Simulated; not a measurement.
The system is PtRh.

```
Rh Pt
1.0
     0.00000    2.58333    2.58333
     2.58333    0.00000    2.58333
     2.58333    2.58333    0.00000
Rh Pt
1 1
Direct
  0.50000 0.50000 0.50000
  0.00000 0.00000 0.00000
```

The cell was built by a generator and needn't be a form met in nature.

Base run:

| Item | Value |
| --- | --- |
| Program | unnamed code |
| Functional | PBEsol |
| Potentials or basis | built-in PAW |
| Cutoff | 420 eV (not typed: the program's choice for these potentials) |
| k mesh | 9 × 9 × 9 |
| Occupations | fermi-dirac, width 0.05 eV |
| Spin | no spin polarisation |
| Hubbard terms | Pt d U = 5 eV, Rh d U = 5 eV |

Its results: band gap on the k mesh none (metal or under the smearing width); pressure -4.2 GPa.

Q: After a change of settings the same cell gave: band gap on the k mesh none (metal or under the smearing width); pressure -7.2 GPa. Which change was it?
A. hubbard terms from Pt d U = 5 eV, Rh d U = 5 eV to Pt d U = 3 eV, Rh d U = 3 eV
B. hubbard terms from Pt d U = 5 eV, Rh d U = 5 eV to Pt d U = 4 eV, Rh d U = 4 eV
C. hubbard terms from Pt d U = 5 eV, Rh d U = 5 eV to none; hubbard projectors from ortho-atomic (the default) to none

A: A.

Caveats: U without spin polarisation on a metal has little footing; the PAW data sets come from PBE, with cores solved anew for the run's functional, which leaves a small shift of forces and pressure; the U is typed as a test and isn't derived for this compound.

Run times: 5 timed runs behind this (inputs of 2 atoms) took 2 to 3.3 s of wall time each (median 2.5 s), on 2 threads of Intel Xeon Platinum 8488C (Sapphire Rapids). Launch command: `dft run input.yaml --threads 2 --pin off --max-ram 5632MiB --backend cpu --events-out ev --progress --plain --runs-dir out`. The hosts were shared with other jobs. The program was a development build.
